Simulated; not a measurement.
**Stability checks on a candidate for NaTaSe2**

The structure comes from a generated guess, relaxed at this level; another structure or a mixture of phases may lie lower.

Method: DFT PBE, scalar-relativistic, plane waves, PAW. The final run on the 8-atom cell used 420 eV, a Γ-centred 12×12×4 mesh, 0.02 eV smearing and no spin polarisation.

```cif
data_structure
_symmetry_space_group_name_H-M 'P 1'
_symmetry_Int_Tables_number 1
_cell_length_a 3.5513
_cell_length_b 3.5513
_cell_length_c 15.0714
_cell_angle_alpha 90.000
_cell_angle_beta 90.000
_cell_angle_gamma 120.000
_cell_volume 164.61
loop_
_atom_site_label
_atom_site_type_symbol
_atom_site_fract_x
_atom_site_fract_y
_atom_site_fract_z
_atom_site_occupancy
Na1 Na 0.00000 0.00000 0.00000 1
Na2 Na 0.00000 0.00000 0.50000 1
Ta1 Ta 0.00000 0.00000 0.25000 1
Ta2 Ta 0.00000 0.00000 0.75000 1
Se1 Se 0.33333 0.66667 0.14061 1
Se2 Se 0.66667 0.33333 0.64060 1
Se3 Se 0.33333 0.66667 0.35940 1
Se4 Se 0.66667 0.33333 0.85940 1
```

Formation energies are uncorrected and refer to the elements' standard structures at the same level.

Problem. These tests were run: energy against the elements; random kick, then relaxation without symmetry; phonons on a 2×2×1 q mesh; elastic tensor. What do they show?

Solution.

```csv
test,result
energy against the elements,−0.936 eV/atom
"random kick, then relaxation without symmetry",returns
phonons on a 2×2×1 q mesh,no imaginary mode on the mesh
elastic tensor,least eigenvalue 34 GPa
```

It fails none of these tests. Whether a mixture of other phases lies lower isn't tested here.

These runs have no spin–orbit coupling, which can matter for Ta. The reference form of Se is held partly by dispersion forces, which this level lacks. The kick test ran on a coarse mesh. The run for the phonons used a 12×12×4 k mesh. The run for the elastic tensor used a 12×12×4 k mesh.

Wall time of the runs, where recorded: PBE single point (8 atoms), 1.3 s; PBE cell relaxation (8 atoms), 19 s; PBE elastic-constant run (8 atoms), 7.5 min; PBE phonon run, 18 min. They ran on 4 threads of Intel Xeon Platinum 8259CL (Skylake/Cascade Lake). Launch command: `dft run input.yaml --threads 4 --pin off --max-ram 8192MiB --backend cpu --events-out ev --progress --plain --runs-dir out`. Each time covers all that its run computed. The hosts were shared, so the times are rough. The program was a development build.
